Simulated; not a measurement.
The elements of this relaxed trial crystal are hidden behind letters.

```
lattice vectors (Å)
   4.5428    0.0000    0.0000
   0.0000    4.3736    0.0000
  -0.2551    0.0000    6.3128
fractional positions
X 0.5078 0.0000 0.4947
Z 0.0485 0.5000 0.9740
Q 0.9819 0.5000 0.5238
Q 0.4618 0.0000 0.0075
```

The calculation used DFT PBE, scalar-relativistic, plane waves, PAW. Settings of the last relaxation (4-atom cell): 420 eV, 8×8×6 k points, Gaussian smearing of 0.01 eV, no spin polarisation.

```
Space group                              : Pm (No. 6)
Conventional cell                        : a = 4.543 Å, b = 4.374 Å, c = 6.318 Å, β = 92.3°
Volume per atom                          : 31.36 Å³
Density                                  : 5.91 g/cm³
Energy over the elements                 : −0.172 eV/atom
Gap on the 8×8×6 mesh of the 4-atom cell : 0.16 eV
```

Energies are uncorrected and count from the elements' standard states at the same level.

Question: X is a p-block element of period 5, Z is a p-block element of period 4 and Q is a p-block element of period 5. Which elements are they?

Answer: X = Sn, Z = Ge, Q = Te, so the formula is SnGeTe2. Density times volume gives a mean mass of 5.91 × 31.36/1.6605 = 111.6 u per atom, and this set has 111.6 u. Around Sn lie 6 Te at 3.07–3.25 Å; Ge has 3 Te at 2.85–2.88 Å and 3 Te at 3.46–3.50 Å; around Te on its first site lie 1 Ge at 2.85 Å, 4 Sn at 3.07–3.25 Å and 1 Ge at 3.50 Å; 1 more site not described. Other sets within the hints have nearly the same mass, so mass alone doesn't settle it; this one was computed.

These runs have no spin–orbit coupling, which can matter for Te. Kohn–Sham gaps at this level usually fall short of measured ones. The missing spin–orbit coupling can work the other way here. A later test with randomly moved atoms came back to the same energy, though modes that don't fit the test's cell weren't probed.

Wall time of the runs with 4 atoms in the input, where recorded: PBE single point, 5.7 s; PBE cell relaxation, 60 s. They ran on one thread of Intel Xeon 6975P-C (Granite Rapids). Launch command: `dft run input.yaml --threads 1 --pin off --max-ram 3072MiB --backend cpu --events-out ev --progress --plain --runs-dir out`. The times give a sense of scale, and aren't a controlled comparison. The hosts were shared with other jobs. The program was a development build.
